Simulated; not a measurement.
# LiF: a single-point run

The task is a single-point run on LiF. The structure is shown as the input types it. The cell is built on a prototype (CsCl type) and needn't be the phase found in nature.

Program: an electronic-structure code. Level of theory: density functional or hybrid calculation with the settings of its input, plane waves (as first typed). These are calculated values, not measurements.

2 further runs of the same task are left out: 2 that didn't finish.

### 1 Starting point

Symmetry: Pm-3m, No. 221, cubic system. Conventional cell: a = 2.516 Å, b = 2.516 Å, c = 2.516 Å, α = 90.00°, β = 90.00°, γ = 90.00°. Around Li (site symmetry m-3m) lie 8 F at 2.18 Å. F (site symmetry m-3m) is surrounded by 8 Li at 2.18 Å.

Structure file:

```cif
data_structure
_symmetry_space_group_name_H-M 'P 1'
_symmetry_Int_Tables_number 1
_cell_length_a 2.5163
_cell_length_b 2.5163
_cell_length_c 2.5163
_cell_angle_alpha 90.000
_cell_angle_beta 90.000
_cell_angle_gamma 90.000
_cell_volume 15.93
loop_
_atom_site_label
_atom_site_type_symbol
_atom_site_fract_x
_atom_site_fract_y
_atom_site_fract_z
_atom_site_occupancy
Li1 Li 0.00000 0.00000 0.00000 1
F1 F 0.50000 0.50000 0.50000 1
```

### 2 The calculation

Input file input.yaml:

```yaml
crystal:
  lattice:
    - [2.5162584438, 0.0, 0.0]
    - [0.0, 2.5162584438, 0.0]
    - [0.0, 0.0, 2.5162584438]
  atoms:
    - { symbol: Li, position: [0.0, 0.0, 0.0] }
    - { symbol: F, position: [0.5, 0.5, 0.5] }
kpoints:
  mp_grid: { grid: [2, 4, 6] }
hamiltonian:
  xc: pbesol
scf:
  occupations: { method: fixed }
  n_extra_bands: 4
output:
  forces: true
  stress: true
  eigenvalues: true
```

Started as:

```bash
$ dft run input.yaml --threads 4 --pin off --max-ram 3686MiB --backend cpu --events-out ev --progress --plain --runs-dir out
```

What happens when this is run?

This run ends as converged, with warnings (symmetry narrowed by mesh). Its log warns: «crystal.symmetry: narrowed to the stabiliser of the k-point mesh — unitary ops 48 → 8; excluded 40 operations that carry a point of the 2×4×6 mesh (shift [0, 0 ...»

The suspect setting: kpoints.mp_grid.grid is [2, 4, 6]. The mesh has lower symmetry than the crystal, so equivalent directions are sampled differently.

The test: set kpoints.mp_grid.grid to [8, 8, 8].

Cost: of two timed runs behind this (inputs of 2 atoms), the shorter took 0.59 s of wall time and the longer 0.67 s, on 4 threads (processor not recorded). Among them: PBEsol single point, 0.67 s. The program was a development build.
